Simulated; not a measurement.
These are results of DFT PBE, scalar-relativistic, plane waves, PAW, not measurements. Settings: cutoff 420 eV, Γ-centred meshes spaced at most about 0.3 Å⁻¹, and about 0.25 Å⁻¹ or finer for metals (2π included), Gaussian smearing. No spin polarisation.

Temperature and zero-point effects are left out.

Two relaxed structures of Sn3Ge2Te5:

A. Space group I4/mmm (No. 139), tetragonal, a = 4.433 Å, c = 31.290 Å. Sn on a site of symmetry 4mm has 6 Te at 3.10–3.30 Å; around Sn on a site of symmetry 4/mmm lie 6 Te at 3.13 Å; Ge is surrounded by 6 Te at 3.00–3.13 Å; Te on a site of symmetry 4mm is surrounded by 1 Ge at 3.00 Å and 5 Sn at 3.14–3.30 Å; around Te on a second site of symmetry 4mm lie 2 Sn at 3.10–3.13 Å and 4 Ge at 3.13 Å; 1 more site not described.

B. Space group R-3m (No. 166), trigonal, a = 4.412 Å, c = 54.354 Å. Around Sn on a site of symmetry 3m lie 6 Te at 3.18–3.19 Å; Sn on a site of symmetry -3m is surrounded by 6 Te at 3.18 Å; Ge has 6 Te at 3.04–3.05 Å; around Te on a site of symmetry 3m lie 3 Ge at 3.04 Å and 3 Sn at 3.18 Å; around Te on a second site of symmetry 3m lie 6 Sn at 3.18–3.19 Å; 1 more site not described.

**Question.** Which is lower in energy, and by how much?

**Answer.** B is lower, by 15 meV/atom. A has Sn and Ge ordered on rock salt sites, space group I4/mmm (No. 139), 30.7 Å³/atom and a gap of 0.20 eV on its mesh; B has Sn and Ge ordered on rock salt sites, space group R-3m (No. 166), 30.5 Å³/atom and no gap. Both come from invented guesses.

For metals, differences of a few meV/atom aren't resolved. These runs have no spin–orbit coupling, which can matter for Te. Kohn–Sham gaps at this level usually fall short of measured ones. The missing spin–orbit coupling can work the other way here. Cells relaxed within their symmetry can be saddle points.
